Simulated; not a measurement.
Input

```yaml
crystal:
  lattice:
    - [4.4852353217, 0.0, 0.0]
    - [-2.2426176608, 3.8843277305, 0.0]
    - [0.0, 0.0, 2.7768690378]
  atoms:
    - { symbol: Al, position: [1.0, 0.0, 0.0] }
    - { symbol: Al, position: [0.3333333333, 0.6666666667, 0.5] }
    - { symbol: Al, position: [0.6666666667, 0.3333333333, 0.5] }
hamiltonian:
  xc: rpbe
  pseudopotentials:
    kind: paw
    paw:
      Al: "pseudopotentials/Al.paw"
basis:
  ecutwfc: 420
  fft_grid_basis: typed
kpoints:
  mp_grid: { grid: [9, 9, 12], shift: [0, 0, 0] }
magnetization:
  spin_polarized: false
scf:
  occupations: { method: fermi_dirac, width: 0.1 }
  lower_state_search: "off"
output:
  stress: true
```

and its output:

```
Engine: dft, x86_64-unknown-linux-gnu
Pseudopotentials: kind: paw
Pseudopotential: Al, paw, valence charge 3, recommended cutoff 420 eV (normal) 
Functional definition: RPBE
  parameter kappa = 0.804
  parameter beta = 0.06672455060314922
  exchange = rpbe_x(kappa = kappa, mu = beta*pi^2/3)
  correlation = pbe_c(beta = beta)
Crystal: 3 atoms, lattice volume = 48.379 Å³
Basis set: ecut = 420 eV, 939 PW (Γ)
Bands: 9, of which v1, the nominal top of the filled ones, is band 5 counted from 1 (4 counted from 0)
Symmetry: 24 space group operations
Space group: P6/mmm (ITA 191), of the structure as read, at distance tolerance 3.6e-5 Å
k-points: 84 of 972
Non-local potential: Al, projectors of the file, l = 0: 2, l = 1: 2, l = 2: 1
PAW form: soft (Blöchl's): semilocal exchange-correlation on the pseudo side does not see the compensation charge
PAW frozen core: Al, regenerated for the run's functional, and the local potential with it (the file was generated under x = pbe(κ = 0.804, μ = 0.2195149727645171), c = pbe(β = 0.06672455060314922))
PAW one-centre angular grid: Al, 110 points (default); XC on 64 Gauss nodes
Initial density: superposition of atomic densities (neutral atoms: chi_scale 0, normalization atom), corrected by the library's trained network
Initial wavefunctions: pseudopotential atomic-orbital guess
Functional: x = rpbe, c = pbe(β = 0.06672455060314922)
SCF iter   1: F=—  HF=-1620.916139 eV  |F-HF|=—  |Δ(HF+E_count)|=         —  Δρ=2.60e-3  dr2=3.79e-3  ethr=1.77e-3  ⟨swp⟩=5.9  Hψ=6138  notcnv=0
SCF iter   2: F=—  HF=-1620.915348 eV  |F-HF|=—  |Δ(HF+E_count)|=   7.91e-4  Δρ=1.61e-3  dr2=1.46e-3  ethr=4.21e-5  ⟨swp⟩=1.0  Hψ=1432  notcnv=0
SCF iter   3: F=—  HF=-1620.914926 eV  |F-HF|=—  |Δ(HF+E_count)|=   4.22e-4  Δρ=9.09e-5  dr2=5.81e-6  ethr=1.63e-5  ⟨swp⟩=2.0  Hψ=1098  notcnv=0
SCF iter   4: F=—  HF=-1620.914921 eV  |F-HF|=—  |Δ(HF+E_count)|=   4.38e-6  Δρ=4.29e-5  dr2=2.53e-6  ethr=6.45e-8  ⟨swp⟩=2.0  Hψ=1114  notcnv=0
iter 5 did not close the SCF: its close was put off for the readings that it lacked (scf_convergence_deferred on its scf_iter line)
SCF iter   5: F=-1620.914920 eV  HF=-1620.914921 eV  |F-HF|=6.14e-8  |Δ(HF+E_count)|=   8.47e-7  Δρ=8.28e-6  dr2=8.01e-8  ethr=2.81e-8  ⟨swp⟩=2.4  Hψ=1117  notcnv=0
SCF iter   6: F=-1620.914920 eV  HF=-1620.914920 eV  |F-HF|=1.58e-9  |Δ(HF+E_count)|=   2.68e-8  Δρ=1.72e-6  dr2=2.62e-9  ethr=8.90e-10  ⟨swp⟩=2.1  Hψ=2567  notcnv=0
SCF 1 converged in 6 iterations: F = -1620.914920 eV  dr2 = 2.62e-9
SCF converged after 6 iterations
Free energy (F): -1620.914920 eV
Harris-Foulkes:  -1620.914920 eV  (|F-HF|=1.58e-9)
Internal energy: -1620.865719 eV  (E = F + TS)
E sigma→0 (E₀):  -1620.890320 eV
Entropy (-TS):   -0.049201 eV (-16.400 meV/atom)
Fermi energy:    8.248009 eV
--- Per-component energies (eV) ---
  E_band       = 34.255457
  E_kinetic    = 69.510879
  E_local      = 30.917200  (includes V_loc(G=0)·N_el)
  E_nonlocal   = 30.747489
  E_hartree    = 0.366683
  E_xc         = -120.041800
  E_vxc        = -87.181050  (∫ρ·V_xc dr)
  E_paw        = -1410.482496  (= ΣΔE_a)
  E_vpaw       = -10.472406  (= ΣTr[D̂ρ^β])
  E_aug_tail   = -0.000004  (compensation charges beyond the density's cutoff)
  E_ewald      = -221.831886
  E_core_change = -0.051784  (= ΣΔE_core)
  E_smearing   = -0.049201  (= −TS)
  E_closure    = -0.000000  (closes the sum)
  Σ components = -1620.914920   (vs F -1620.914920, Δ=0.00e0)
--- Stress (GPa, compression-positive) ---
        7.640556      -0.000000       0.000000
       -0.000000       7.640556       0.000000
        0.000000       0.000000       4.828121
  P = ⅓ Tr σ = 6.7031 GPa (67.031 kbar)
```

Timing: the RPBE equation of state behind this (3 atoms in its input) needed 1 s of wall time on 2 threads of Intel Xeon Platinum 8375C (Ice Lake). The host was shared, so the time is rough. The program was a development build.
